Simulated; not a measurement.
An input:

```yaml
crystal:
  lattice:
    - [2.753663327, 0.0, 0.0]
    - [0.0, 2.753663327, 0.0]
    - [0.0, 0.0, 2.753663327]
  atoms:
    - { symbol: Ni, position: [0.0, 0.0, 0.0], spin: 0.8 }
    - { symbol: Ni, position: [0.5, 0.5, 0.5], spin: -0.8 }
hamiltonian:
  xc: r2scan
  pseudopotentials:
    kind: paw
    paw:
      Ni: "pseudopotentials/Ni.paw"
basis:
  ecutwfc: 500
  fft_grid_basis: typed
kpoints:
  mp_grid: { grid: [19, 19, 19], shift: [0, 0, 0] }
magnetization:
  spin_polarized: true
scf:
  occupations: { method: fermi_dirac, width: 0.05 }
```

and its output:

```
Engine: dft, x86_64-unknown-linux-gnu
Pseudopotentials: kind: paw
Pseudopotential: Ni, paw, valence charge 18, recommended cutoff 500 eV (meta_gga) 
Functional definition: r2SCAN
  parameter k0 = 0.174
  parameter k1 = 0.065
  parameter a1 = 4.9479
  exchange = r2scan_x(k0 = k0, k1 = k1, a1 = a1)
  correlation = r2scan_c
Crystal: 2 atoms, lattice volume = 20.880 Å³
Basis set: ecut = 500 eV, 515 PW (Γ), exchange–correlation on 96×96×96 points (64 copies of the dense FFT grid, shifted against one another)
Bands: 23, of which v1, the nominal top of the filled ones, is band 18 counted from 1 (17 counted from 0)
Symmetry: 48 space group operations
Space group: Pm-3m (ITA 221), of the structure as read, at distance tolerance 2.8e-5 Å
Magnetic group: BNS 221.97 (UNI 1599), of the structure as read, at distance tolerance 2.8e-5 Å
k-points: 220 of 6859
Non-local potential: Ni, projectors of the file, l = 0: 3, l = 1: 2, l = 2: 3, l = 3: 1
PAW form: soft (Blöchl's): semilocal exchange-correlation on the pseudo side does not see the compensation charge
PAW frozen core: Ni, regenerated for the run's functional (the file was generated under x = pbe(κ = 0.804, μ = 0.2195149727645171), c = pbe(β = 0.06672455060314922))
PAW one-centre angular grid: Ni, 590 points (default); XC on 160 Gauss nodes
Initial density: superposition of atomic densities (chi_scale 0.1, normalization cell)
Starting moments: Σ|m| = 1.6 μB on 2 of 2 sites
Starting magnetic order: antiferromagnet; a translation exchanges its spin sublattices: spin-degenerate at every k-point
Initial wavefunctions: pseudopotential atomic-orbital guess
Functional: x = r2scan, c = r2scan; τ floored in thin density (d = 2e-4 eV/Å³)
iter 1 solved again at ethr=1.76e-3 eV; its pass at ethr=3.10e-3 eV (dr2=6.32e-1 eV) is discarded
SCF iter   1: F=—  HF=-11688.233366 eV  |F-HF|=—  |Δ(HF+E_count)|=         —  Δρ=3.13e-2 (↑3.13e-2 ↓3.13e-2)  dr2=5.01e-1  dr2_τ=1.05e-2  dr2_m=1.26e-2  M=0.000 μB ∫|m|=1.457 μB  β_m=0.30  ethr=1.76e-3  ⟨swp⟩=3.7  Hψ=30816  notcnv=0
Mixer restart at iter 1: flushing history
SCF iter   2: F=—  HF=-11688.126444 eV  |F-HF|=—  |Δ(HF+E_count)|=   1.07e-1  Δρ=1.27e-2 (↑1.27e-2 ↓1.27e-2)  dr2=1.83e-2  dr2_τ=1.25e-3  dr2_m=1.12e-2  M=0.000 μB ∫|m|=1.380 μB  β_m=0.30  ethr=1.39e-3  ⟨swp⟩=4.6  Hψ=10403  notcnv=0  defer=1  κ⁻¹=1.0e0(r=1)
...
SCF iter  33: F=-11690.243387 eV  HF=-11690.243387 eV  |F-HF|=1.37e-9  |Δ(HF+E_count)|=   1.75e-9  Δρ=3.37e-7 (↑3.37e-7 ↓2.75e-7)  dr2=1.65e-11  dr2_τ=5.91e-14  dr2_m=1.41e-11  M=-0.000 μB ∫|m|=0.000 μB  ethr=1.00e-12  ⟨swp⟩=1.3  Hψ=30033  notcnv=0
SCF 4 converged in 33 iterations: F = -11690.243387 eV  dr2 = 1.65e-11
WARN: the starting moments were not kept: 1 of 2 ended reversed and 1 kept their direction, counting a site from 0.1 of the cell's largest site moment. The largest reversed, site 0 (counted from 0, in the order of the report's site_moments_mub), started with +0.8 μB and closes at -6.9e-1 μB in its sphere. The starting moments cancel, and the net magnetisation is 1.3e0 μB in size, over 0.1 of its absolute magnetisation of 1.5e0 μB. The SCF closed on another magnetic arrangement than the starting moments describe; that does not show which of the two is lower. This SCF took its magnetisation from a saved state (the deck's checkpoint.read, a session's seed or a resume), or from the single point or search that the run made first, and not from the starting moments. Where the run's atoms have moved since that state, how it is taken is a key of its own (checkpoint.density_extrapolation: follow_atoms, where typed, takes the whole of its magnetisation to them with its atoms, but for some exceptions; the density_extrapolation keyword of a session's seed is the same key). To be rid of a resumed run's state, run its deck in a fresh run directory. To be rid of the state of a single point that the run made first, give starting moments in the input or, where a deck that gives them still makes one, type scf.lower_state_search: off. To try another start, run it without that state.
at 2 of the mixer's solves, all of them in the SCFs whose states led to this one, it left a direction of its history that read negative out of its fit and stepped the other way along it
SCF converged after 2 iterations
Magnetization: -1.2652 μB (17.3674 up, 18.6326 down)
Absolute magnetization: 1.5107 μB (∫|ρ↑−ρ↓|, with the PAW one-centre terms)
Spin contamination: 0.0284 ħ² per cell (⟨S²⟩ above its minimum at these occupations)
Per-site moments (μB) at R_I (Å): [(-0.6866878965310361, 0.983706237793775), (-0.686666018422485, 0.983706237793775)]
Free energy (F): -11690.347398 eV
Harris-Foulkes:  -11690.347398 eV  (|F-HF|=7.69e-9)
Internal energy: -11690.329222 eV  (E = F + TS)
E sigma→0 (E₀):  -11690.338310 eV
Entropy (-TS):   -0.018176 eV (-9.088 meV/atom)
Fermi energy:    18.836997 eV
--- Per-component energies (eV) ---
  E_band       = -586.278350
  E_kinetic    = 565.803557
  E_local      = -6755.440910  (includes V_loc(G=0)·N_el)
  E_nonlocal   = 1283.028044
  E_hartree    = 2830.676003
  E_xc         = -157.814562
  E_vxc        = -234.270475  (∫ρ·V_xc dr)
  E_paw        = -3290.090113  (= ΣΔE_a)
  E_vpaw       = -1124.106497  (= ΣTr[D̂ρ^β])
  E_aug_tail   = 0.000491  (compensation charges beyond the density's cutoff)
  E_vtau       = 17.352681  (kinetic-family band-sum trace: ∫τ·v_τ [+ j·A + Jᵃ·Aᵃ] dr)
  E_ewald      = -6165.891594
  E_core_change = -0.600137  (= ΣΔE_core)
  E_smearing   = -0.018176  (= −TS)
  E_closure    = -0.000000  (closes the sum)
  Σ components = -11690.347398   (vs F -11690.347398, Δ=0.00e0)
--- Band table (eV; the first three rows and the last of 440) ---
  k-point 0 ↑: bands = ["-87.4204", "-87.3380", "-46.3937", "-46.3937", "-46.3937", "-46.1898", "-46.1898", "-46.1898", "9.0291", "14.4383", "14.4383", "17.2207", "17.2207", "17.2207", "18.3121", "18.3121", "19.5581", "19.5581", "19.5581", "29.2212", "29.2212", "29.2212", "35.2641"]
  k-point 1 ↑: bands = ["-87.4198", "-87.3385", "-46.3934", "-46.3922", "-46.3922", "-46.1923", "-46.1911", "-46.1911", "9.0912", "14.4582", "14.4645", "17.2190", "17.2190", "17.2362", "18.2867", "18.3221", "19.5072", "19.5072", "19.5418", "28.7239", "29.3391", "29.3391", "35.2850"]
  k-point 2 ↑: bands = ["-87.4179", "-87.3399", "-46.3925", "-46.3878", "-46.3878", "-46.1999", "-46.1950", "-46.1950", "9.2763", "14.5142", "14.5425", "17.2151", "17.2151", "17.2823", "18.2110", "18.3515", "19.3631", "19.3631", "19.4934", "27.5553", "29.6830", "29.6830", "35.3478"]
  k-point 219 ↓: bands = ["-88.5049", "-88.5048", "-47.4597", "-47.4489", "-47.4489", "-47.4269", "-47.4269", "-47.4161", "15.0383", "15.1092", "15.1092", "15.2236", "15.2236", "15.2630", "17.8570", "17.8570", "17.8573", "17.8573", "26.1292", "26.8573", "26.8573", "28.0179", "28.0179"]
```

Command:

```sh
dft run input.yaml --threads 1 --pin off --max-ram 3584MiB --backend cpu --events-out ev --progress --plain --runs-dir out
```

On 1 thread of Intel(R) Xeon(R) Platinum 8259CL CPU @ 2.50GHz (Skylake/Cascade Lake) (shared host) this took about 420 s of wall time and 420 s of CPU time.
